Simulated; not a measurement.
An input (plane waves, PAW) for CdI2-type TiTe₂ that has something wrong with it:

```yaml
crystal:
  lattice:
    - [3.815155943733, 2.886735404003e-11, 0.0]
    - [-1.907577971891, 3.304021966657, 0.0]
    - [0.0, 0.0, 6.767989229]
  atoms:
    - { symbol: Ti, position: [0.0, 0.0, 0.0] }
    - { symbol: Te, position: [0.3333333333333, 0.6666666666667, 0.2492036582] }
    - { symbol: Te, position: [0.6666666666667, 0.3333333333333, 0.7507963418] }
basis:
  ecutwfc: 500
  ecutrho_ratio: 4
kpoints:
  mp_grid: { grid: [10, 10, 6] }
hamiltonian:
  xc: r2scan
  hubbard: { sites: [{ species: Ti, l: d, u_eff: 40.0 }] }
scf:
  occupations: { method: gaussian, width: 0.05 }
  max_iter: 100
output:
  forces: true
  stress: true
```

Launched as:
```sh
dft run input.yaml --threads 4 --pin off --max-ram 7168MiB --backend cpu --events-out ev --progress --plain --runs-dir out
```

What the program printed:

SCF trace (energy estimate counted from the last row):
```
iteration  ΔE (eV)  density residual (eV)
        1   -0.428                 1.52e1
        2    0.298                 3.99e0
        3    0.041                6.21e-2
        4  7.9e-04                5.19e-3
        5  2.3e-04                4.60e-4
        6    0.000                9.47e-5
        7  2.0e-06                2.01e-6
        8    0.000                2.34e-7
        9    0.000                4.09e-9
```

```
SCF 1 converged in 9 iterations: F = -16475.021743 eV  dr2 = 4.09e-9
SCF converged after 9 iterations
Free energy (F): -16475.021743 eV
E sigma→0 (E₀):  -16475.021743 eV
Fermi energy:    11.828459 eV
--- Forces (eV/Å), atoms counted from 1 ---
  atom   1  Ti     0.00000000     0.00000000     0.00000000
  atom   2  Te     0.00000000     0.00000000     4.53585642
  atom   3  Te     0.00000000     0.00000000    -4.53585642
--- Stress (GPa, compression-positive) ---
       39.270666       0.000000       0.000000
        0.000000      39.270666       0.000000
        0.000000       0.000000      31.378844
  P = ⅓ Tr σ = 36.6401 GPa (366.401 kbar)
```

Question: What is wrong with it?

Answer: An enormous U. Against the sound input: hamiltonian.hubbard: {"sites": [{"species": "Ti", "l": "d", "u_eff": 40.0}]} (the cap on iterations is only a precaution).

The run converged all the same; its pressure of 37 GPa shows the fault against the sound run's. Cost: 8.2 s on 4 threads of Arm Neoverse V2 (shared host), peak memory 0.81 GiB. The run before the change (r²SCAN, 500 eV, 10×10×6 mesh) gave:

```tsv
run	P (GPa)	gap on the mesh (eV)	cell moment (μB)	largest force component (eV/Å)
sound	0.1	metal	–	0.001
spoiled	36.6	1.78	–	4.536
```

The start was a prototype's sites filled with these elements; the Crystallography Open Database holds the compound in this structure.

Of that run: The structure is layered, and this functional has no dispersion term, so the layers' spacing is poorly fixed, often too long, and so is what hangs on it.
